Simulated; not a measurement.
Computed with DFT PBE, scalar-relativistic, plane waves, PAW, and for the lanthanide a 4f-in-core norm-conserving potential. All cells share a 690 eV cutoff and Γ-centred k meshes spaced at most about 0.3 Å⁻¹ (about 0.25 or finer for metals, 2π included). No spin polarisation.

All energies are static (0 K, no zero-point motion).

**Question.** Order these relaxed structures of TmO4 by energy, lowest first, with the energy over the lowest of them.
A.

Space group F-43m (No. 216). a = 6.031 Å, b = 6.031 Å, c = 6.031 Å, α = 90.00°, β = 90.00°, γ = 90.00°
| atom | site | symmetry | x | y | z |
| --- | --- | --- | --- | --- | --- |
| Tm | 4b | -43m | 0.5000 | 0.0000 | 0.0000 |
| O | 16e | .3m | 0.1247 | 0.1247 | 0.8753 |

B.

Space group Im-3m (No. 229). a = 5.140 Å, b = 5.140 Å, c = 5.140 Å, α = 90.00°, β = 90.00°, γ = 90.00°
```csv
atom,site,symmetry,x,y,z
Tm,2a,m-3m,0.0000,0.0000,0.0000
O,8c,.-3m,0.2500,0.2500,0.7500
```

C.

Space group P4/mmm (No. 123). a = 4.627 Å, b = 4.627 Å, c = 4.084 Å, α = 90.00°, β = 90.00°, γ = 90.00°
```
atom  site  symmetry       x       y       z
  Tm    1a     4/mmm  0.0000  0.0000  0.0000
   O    4n      m2m. 0.1497  0.5000  0.0000
```

D.

Space group Pm-3m (No. 221). a = 4.332 Å, b = 4.332 Å, c = 4.332 Å, α = 90.00°, β = 90.00°, γ = 90.00°
```
atom  site  symmetry       x       y       z
  Tm    1a      m-3m  0.0000  0.0000  0.0000
   O    3d    4/mm.m  0.5000  0.0000  0.0000
   O    1b      m-3m  0.5000  0.5000  0.5000
```

**Answer.** C (0 meV/atom), A (117 meV/atom), B (147 meV/atom), D (607 meV/atom). Counting O atoms around Tm (those within 1.25 times the shortest such distance or 1.15 times the sum of covalent radii, 1.27 where that leaves under three): C has Tm 8; A has Tm 12; B has Tm 8; D has Tm 6. C holds O–O pairs (shortest 1.39 Å, as in superoxide) (bonds between like non-metal atoms; other contacts aren't counted). All come from invented guesses. The lowest form computed isn't among them: it has space group I4/mmm (No. 139), 12.2 Å³/atom and lies 138 meV/atom below the best shown.

In P4/mmm, F-43m, Im-3m, Pm-3m an odd number of valence electrons (the lanthanide is held trivalent, its 4f shell in the core) allows no gap without spin; another valence of the lanthanide, a larger cell or a magnetic state could open one. A magnetic state wasn't ruled out in cells without spin, among them P4/mmm, F-43m, Im-3m, Pm-3m. Cells relaxed within their symmetry can be saddle points. Some types were kept out of the candidates beforehand, so the set may lack a known form.

The lanthanide is trivalent by construction, without f bands, f moments or other valences.
